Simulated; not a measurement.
# BaMg$_{2}$Sb$_{2}$ in the program, relaxation

The input file (plane waves):

```yaml
crystal:
  lattice:
    - [4.699848, 0.0, 0.0]
    - [-2.349924, 4.070189, 0.0]
    - [0.0, 0.0, 7.731976]
  atoms:
    - { symbol: Mg, position: [0.3333, 0.6667, 0.6308] }
    - { symbol: Mg, position: [0.6667, 0.3333, 0.3692] }
    - { symbol: Sb, position: [0.6667, 0.3333, 0.7471] }
    - { symbol: Sb, position: [0.3333, 0.6667, 0.2529] }
    - { symbol: Ba, position: [0.0, 0.0, 0.0] }
  symmetry: { tolerance: 0.0003 }
kpoints:
  mp_grid: { grid: [5, 5, 3], shift: [0, 0, 0] }
magnetization:
  spin_polarized: false
scf:
  occupations: { method: fermi_dirac, width: 0.1131 }
  max_iter: 60
hamiltonian:
  pseudopotentials: { kind: paw }
  xc: pbesol
basis:
  ecutwfc: 420
output:
  forces: true
  stress: true
  eigenvalues: true
relax:
  max_steps: 2
  cell: {}
```

The command:

```bash
dft run input.yaml --threads 1 --pin off --max-ram 2560MiB --backend cpu --events-out ev --progress --plain --runs-dir out
```

Origin of the cell: a known structure type with other elements, at an estimated volume, so it need not be a known compound.

Output (shortened):

```
Warning: the atoms were moved onto the symmetric positions of the space group found under crystal.symmetry.tolerance 3.0e-4 (fractional; no operation is sought that the atoms, as they stand i […]
The last accepted step is kept in <dir> (removed where the run ends without a failure and the disk answers)
Pseudopotentials: kind: paw
Pseudopotential: Mg, paw, valence charge 10, recommended cutoff 420 eV (normal), Mg.paw
Pseudopotential: Sb, paw, valence charge 15, recommended cutoff 420 eV (normal), Sb.paw
Pseudopotential: Ba, paw, valence charge 10, recommended cutoff 420 eV (normal), Ba.paw
Functional definition: PBEsol
  exchange = pbesol_x
  correlation = pbesol_c
Crystal: 5 atoms, lattice volume = 147.907 Å³
Basis set: ecut = 420 eV, 2875 PW (Γ), exchange–correlation on 64×64×108 points (8 copies of the dense FFT grid, shifted against one another)
Bands: 36, of which v1, the nominal top of the filled ones, is band 30 counted from 1 (29 counted from 0)
Symmetry: 12 space group operations
Space group: P-3m1 (ITA 164), of the structure as read, at distance tolerance 1.6e-3 Å
[… 10 lines left out …]
Initial density: superposition of atomic densities (neutral atoms: chi_scale 0, normalization atom), corrected by the library's trained network
Functional: x = pbesol(κ = 0.804, μ = 0.123457), c = pbesol(β = 0.046)
SCF iter   1: F=—  HF=-22506.682512 eV  Δρ=2.67e-3  dr2=1.29e-2
SCF iter   2: F=—  HF=-22506.677551 eV  Δρ=1.42e-3  dr2=4.23e-3
SCF iter   3: F=—  HF=-22506.677070 eV  Δρ=3.09e-4  dr2=4.51e-4
SCF iter   4: F=—  HF=-22506.677021 eV  Δρ=1.68e-4  dr2=1.46e-4
SCF iter   5: F=—  HF=-22506.677006 eV  Δρ=8.51e-5  dr2=2.54e-5
SCF iter   6: F=—  HF=-22506.677011 eV  Δρ=2.22e-5  dr2=2.98e-6
SCF iter   7: F=-22506.677011 eV  HF=-22506.677011 eV  Δρ=5.14e-6  dr2=5.28e-8
relax step   1: F+E_penalty+E_count = -22506.677011 eV  Δ(F+E_penalty+E_count) = +0.000e0 eV  max|allowed force component| = 4.687e-1 eV/Å  Δτ_max = 0.0000 Å  P = +2.735 GPa  Ω = 147.907 Å³ […]
relax step   2: F+E_penalty+E_count = -22506.759506 eV  Δ(F+E_penalty+E_count) = -8.249e-2 eV  max|allowed force component| = 4.722e-1 eV/Å  Δτ_max = 0.1661 Å  P = -0.479 GPa  Ω = 161.254 Å³ […]
Error: variable-cell relaxation did not converge after 2 steps: max|allowed force component| = 4.72e-1 eV/Å (threshold 1.0e-2), largest principal stress residual = 9.46e-1 GPa on the free part of the cell (threshold 5.0e-2). […]
SCF 2 converged in 10 iterations: F = -22506.759506 eV  dr2 = 1.29e-11
Step failed. What follows is not a result of the run: it is the report of the last solve that finished, which converged after 10 SCF iterations.
Free energy (F): -22506.759506 eV
Harris-Foulkes:  -22506.759506 eV  (|F-HF|=7.28e-12)
Internal energy: -22506.754938 eV  (E = F + TS)
E sigma→0 (E₀):  -22506.757222 eV
Entropy (-TS):   -0.004567 eV (-0.913 meV/atom)
Fermi energy:    7.096577 eV
[… 19 lines left out …]
  atom   3  Sb    -0.000000    -0.000000     0.472175
  atom   4  Sb     0.000000     0.000000    -0.472175
  atom   5  Ba    -0.000000     0.000000     0.000000
  max |Σ_I F_I| component: 5.55e-17 eV/Å
--- Stress (GPa, compression-positive) ---
       -0.958848       0.000000       0.000000
        0.000000      -0.958848       0.000000
        0.000000       0.000000       0.442152
  P = ⅓ Tr σ = -0.4918 GPa (-4.918 kbar)
End of that report.
this run last wrote the structure of step 2 to <dir>
```

Task: Why did it fail?

Result: It holds too few relaxation steps: `relax.max_steps` typed as 2. No converged result was reached.

The run took 6.4 s on 1 thread of INTEL(R) XEON(R) PLATINUM 8581C CPU @ 2.10GHz (Emerald Rapids) (shared host), peak memory 0.45 GiB, from the program's own first density.
